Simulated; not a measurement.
The system is Ga2BiSb.

```
Ga Sb Bi
1.0
     3.83849    0.00000    0.00000
    -1.91924    3.32423    0.00000
     0.00000    0.00000    6.82017
Ga Sb Bi
2 1 1
Direct
  0.33333 0.66667 0.25747
  0.66667 0.33333 0.74253
  0.00000 0.00000 0.50000
  0.00000 0.00000 0.00000
```

The cell was built by a generator and needn't be a form met in nature.

```yaml
Program: an electronic-structure code
Task: single point
Functional: PBE
Potentials_or_basis: all-electron LAPW, scalar-relativistic
Cutoff: 250 eV (chosen from the basis error)
Basis_error_allowed: 0.001 eV/atom
k_mesh: 8 × 8 × 4
Occupations: fermi-dirac, width 0.05 eV
Spin: no spin polarisation
```

On this cell: pressure 14.5 GPa; largest force 0.402 eV/Å; band gap on the k mesh none (metal or under the smearing width).

The same run follows on a disturbed copy (atoms moved at random, drawn with an rms of 0.05 Å):

```xyz
4
Lattice="3.8385 0.0000 0.0000 -1.9192 3.3242 0.0000 0.0000 0.0000 6.8202" Properties=species:S:1:pos:R:3 pbc="T T T"
Ga   -0.0128    2.2117    1.7626
Ga    1.9403    1.0476    5.0520
Sb    0.0516   -0.0217    3.3996
Bi    0.0172   -0.0102   -0.0016
```

Problem. What changes?

Solution. The energy (extrapolated to zero smearing) moves by +1.4 meV/atom; pressure 14.6 GPa; largest force 0.414 eV/Å; band gap on the k mesh none (metal or under the smearing width).

Forces in eV/Å, atoms in the order of the input:
```
Ga   0.250 -0.089  0.305
Ga   0.066  0.215 -0.347
Sb  -0.206 -0.050  0.069
Bi  -0.109 -0.076 -0.026
```

Stress tensor (GPa, compression positive):
```
14.94 -0.46  0.00
-0.46 13.51  0.04
 0.00  0.04 15.23
```

Caveats: spin-orbit coupling is left out, which moves the levels of the heavy elements.

Timing: of two timed runs behind this (PBE single point; inputs of 4 atoms), the shorter took 20 s of wall time and the longer 2.2 min, on 2 threads of Arm Neoverse V2. Launch command: `dft run input.yaml --threads 2 --pin off --max-ram 6144MiB --backend cpu --events-out ev --progress --plain --runs-dir out`. The hosts were shared with other jobs. The program was a development build.
